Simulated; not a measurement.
# rocksalt-structured AcN

Computed with an electronic-structure code (plane waves, PAW, 600 eV cutoff): PBEsol, scalar-relativistic, no spin polarisation, 10×10×10 k-mesh, Gaussian smearing of 0.05 eV. The datasets are the program's generated set soft_2.

```
CELL_PARAMETERS angstrom
0.00000 2.73877 2.73877
2.73877 0.00000 2.73877
2.73877 2.73877 0.00000
ATOMIC_POSITIONS crystal
Ac 0.50000 0.50000 0.50000
N 0.00000 0.00000 0.00000
```

The structure was built from a prototype; whether the compound forms in it isn't claimed.

The cell is relaxed to zero pressure at this level.

The cell has space group Fm-3m (read at 0.01 Å). In it the stress is 0.00, 0.00, 0.00, 0.00, 0.00, 0.00 GPa and the largest force component 0.000 eV/Å. Each change below starts from this cell, without further relaxation. Stress is in GPa, positive in compression, in the order xx, yy, zz, yz, xz, xy; energies are counted from the cell above and are free energies with the smearing's entropy, which match forces and stress in a metal.

Problem. What happens when atom 2 (N) is moved by 0.08 Å along y?

Solution. The energy changes by -4.5 meV per cell, and the force on it along the shift is 0.104 eV/Å (−F/u = -1.29 eV/Å²). Stress: -0.23, 0.67, -0.23, 0.00, 0.00, 0.00.
```
atom  Fx (eV/Å)      Fy     Fz
 Ac1      0.000  -0.104  0.000
  N2      0.000   0.104  0.000
```

Problem. What stress follows from an engineering strain of -2 % in yz, atoms carried along?

Solution. -0.03, 0.00, 0.00, 1.19, 0.00, 0.00 GPa; the energy changes by 3.0 meV per cell.
The change of the stress over the strain gives a clamped-atom stiffness of about 59 GPa for this component.
In a harmonic crystal the energy would rise by V(½Cε² − σ₀ε), with σ₀ the stress of the unstrained cell, = 3.0 meV, which matches.

For elements this heavy, spin–orbit coupling would shift levels and gaps; it isn't included here. A displaced or strained copy of the relaxed cell lay 2.2 meV/atom lower, so the structure isn't a true minimum at this level, unless the mesh, which matters in a metal, makes it so.

Timing: 3 timed runs behind this (PBEsol single point; inputs of 2 atoms) needed 3.8 to 4.5 s of wall time each, on 4 threads (processor not recorded). The program was a development build.
